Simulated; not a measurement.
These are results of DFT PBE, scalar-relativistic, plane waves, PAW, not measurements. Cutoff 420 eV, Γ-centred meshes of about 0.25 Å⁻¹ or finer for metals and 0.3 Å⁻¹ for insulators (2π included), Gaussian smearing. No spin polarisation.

These are static total energies at zero pressure.

Compare these two cells of LaBe₂, each relaxed at this level.

A.

```
La Be
1.0
     4.13200    0.00000    0.00000
    -2.06600    3.57842    0.00000
     0.00000    0.00000    8.24578
La Be
2 4
Direct
  0.00000 0.00000 0.72783
  0.33333 0.66667 0.12469
  0.50040 0.49960 0.45356
  0.50040 0.00081 0.45356
  0.99919 0.49960 0.45356
  0.00000 0.00000 0.37022
```

B.

```
La Be
1.0
    -2.21706    3.63865    3.23402
     2.21706   -3.63865    3.23402
     2.21706    3.63865   -3.23402
La Be
2 4
Direct
  0.32176 0.07176 0.25000
  0.67824 0.92824 0.75000
  0.73881 0.65395 0.08485
  0.26119 0.34605 0.91514
  0.06910 0.65395 0.41514
  0.93090 0.34605 0.58486
```

Question: Which form is favoured at zero pressure, and by what margin per atom?

Answer: A is lower, by 86 meV/atom. A has space group P3m1 (No. 156), 20.3 Å³/atom and no gap on its mesh; B has space group Imma (No. 74), 17.4 Å³/atom and no gap. Counting all near atoms (those within 1.25 times the shortest distance at each site; a plus sign parts nearer from farther groups; a slash parts the counts of unlike sites), A has La 6/7, Be 6 and B has La 14, Be 4+2. The lower one is the more open, so pressure narrows the difference. Even the lower one lies +0.07 eV/atom against the reference forms of the elements (uncorrected), so neither is stable at this level. Both come from trial cells of a structure search.

The zero gap of P3m1 may come from the functional, which often closes small gaps, or the cell may be a true semimetal. With atoms moved at random, A and B came back.

Wall times, where recorded: PBE cell relaxation (2 runs, 6 atoms), 97 s to 3.2 min each on one thread; PBE phonon run, 15 min on 3 threads. They ran on Intel Xeon at 2.7 GHz. Launch command of the longest: `dft run input.yaml --threads 3 --pin off --max-ram 7680MiB --backend cpu --events-out ev --progress --plain --runs-dir out`. Each time covers all that its run computed. The hosts were shared with other jobs. The program was a development build.
